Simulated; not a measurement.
**rocksalt-structured NdSe**

Method: PBE+U (U_eff = 6 eV on Nd 4f), scalar-relativistic; collinear spin; PAW, 420 eV, Γ-centred 8×8×8 mesh, 0.05 eV Gaussian smearing; PAW files: the program's generated set soft_2.

```cif
data_structure
_symmetry_space_group_name_H-M 'P 1'
_symmetry_Int_Tables_number 1
_cell_length_a 4.4599
_cell_length_b 4.4599
_cell_length_c 4.4599
_cell_angle_alpha 60.000
_cell_angle_beta 60.000
_cell_angle_gamma 60.000
_cell_volume 62.73
loop_
_atom_site_label
_atom_site_type_symbol
_atom_site_fract_x
_atom_site_fract_y
_atom_site_fract_z
_atom_site_occupancy
Nd1 Nd 0.50000 0.50000 0.50000 1
Se1 Se 0.00000 0.00000 0.00000 1
```

The Crystallography Open Database holds a cell of this formula and space group, from which this one stands far in volume, proportions or bonds. The database's entry of this formula in the relaxed cell's space group, Fm-3m, has axes of 5.789 × 5.789 × 5.789 Å and 24.25 Å³/atom (1963), the relaxed one 6.307 × 6.307 × 6.307 Å and 31.36.

Magnetic state: ferromagnetic, site spin moments Nd 3.84; Se -0.05 μB.

Problem. Which orbitals carry the states at the Fermi level, and how many states are there?

Solution. Within 0.1 eV of it: Nd 4f 54 %, Nd 5d 27 %, Se 4p 18 % (shares among the projected shells). The density of states at the Fermi level is about 0.099 states/eV per cell, averaged over 0.3 eV.

Density of states (tetrahedra, averaged over 0.5 eV; states/eV per cell of 2 atoms; energy in eV from the Fermi level; projections on Löwdin-orthogonalised atomic orbitals, summed over sites):

| E | total | Se 4p | Nd 5d up | Nd 4f up | Nd 5d down | Nd 6s |
| --- | --- | --- | --- | --- | --- | --- |
| -4.10 | 0.7 | 0.4 | 0.1 | 0.0 | 0.0 | 0.1 |
| -3.60 | 2.2 | 1.5 | 0.2 | 0.0 | 0.2 | 0.3 |
| -3.10 | 2.9 | 2.1 | 0.4 | 0.1 | 0.1 | 0.1 |
| -2.60 | 5.1 | 3.9 | 0.4 | 0.2 | 0.5 | 0.0 |
| -2.10 | 1.1 | 0.9 | 0.0 | 0.0 | 0.1 | 0.0 |
| -1.60 | 0.0 | 0.0 | 0.0 | 0.0 | 0.0 | 0.0 |
| -1.10 | 0.5 | 0.0 | 0.0 | 0.5 | 0.0 | 0.0 |
| -0.60 | 7.2 | 0.1 | 0.2 | 6.9 | 0.0 | 0.0 |
| -0.10 | 0.3 | 0.0 | 0.0 | 0.2 | 0.0 | 0.0 |
| 0.40 | 0.2 | 0.0 | 0.1 | 0.0 | 0.0 | 0.0 |
| 0.90 | 0.5 | 0.0 | 0.2 | 0.0 | 0.2 | 0.0 |
| 1.40 | 0.8 | 0.1 | 0.4 | 0.0 | 0.3 | 0.0 |
| 1.90 | 1.3 | 0.1 | 0.5 | 0.0 | 0.5 | 0.1 |
| 2.40 | 1.6 | 0.1 | 0.6 | 0.0 | 0.5 | 0.1 |
| 2.90 | 1.9 | 0.1 | 0.9 | 0.0 | 0.6 | 0.2 |
| 3.40 | 2.8 | 0.2 | 1.2 | 0.0 | 0.8 | 0.2 |
| 3.90 | 3.6 | 0.3 | 1.6 | 0.0 | 1.1 | 0.3 |
| 4.40 | 3.7 | 0.3 | 1.3 | 0.0 | 1.4 | 0.3 |
| 4.90 | 2.4 | 0.2 | 0.4 | 0.0 | 1.2 | 0.2 |
| 5.40 | 1.8 | 0.2 | 0.2 | 0.1 | 0.7 | 0.2 |
| 5.90 | 2.3 | 0.1 | 0.2 | 1.2 | 0.2 | 0.2 |

Formal charges Nd²⁺, Se²⁻ leave Nd²⁺ with an open 4f⁴ shell. The run still finds no gap: within 0.1 eV of the Fermi level the projected states are 54 % Nd 4f, 27 % Nd 5d, 18 % Se 4p.

Hund's first rule gives Nd²⁺ with 4 f electrons 4 unpaired spins, a spin moment of 4 μB; the run has 3.84 μB on Nd (atomic spheres) and 3.97 f electrons on orthogonalised orbitals. The moment is close to the ion's, so in this run the shell is localised and nearly fully polarised. Without spin–orbit coupling the orbital moment, which opposes the spin in such a shell (free ion: L = 6 beside 2S = 4), is missing, so this isn't the moment that neutrons would see.

Open d and f shells can converge to several self-consistent states; this is the one that the run reached. Spin–orbit coupling, which matters for such heavy elements, is left out. The order of the orbitals lowers the symmetry, along an axis that is one of several equivalent ones. Site moments are of spin, integrated over atomic spheres. The run holds 1.0 f electrons more on Nd than the trivalent ion has, so it is divalent here. In such compounds it is trivalent as a rule, so this state is likely an artefact, and the extra f charge swells the ion.

The open shells may stand above their lowest state, and forces and pressures are less sure for it.

Timing: the run behind this (2 atoms in its input, 2 SCF iterations) took 73 s of wall time on 2 threads (processor not recorded). The program was a development build.
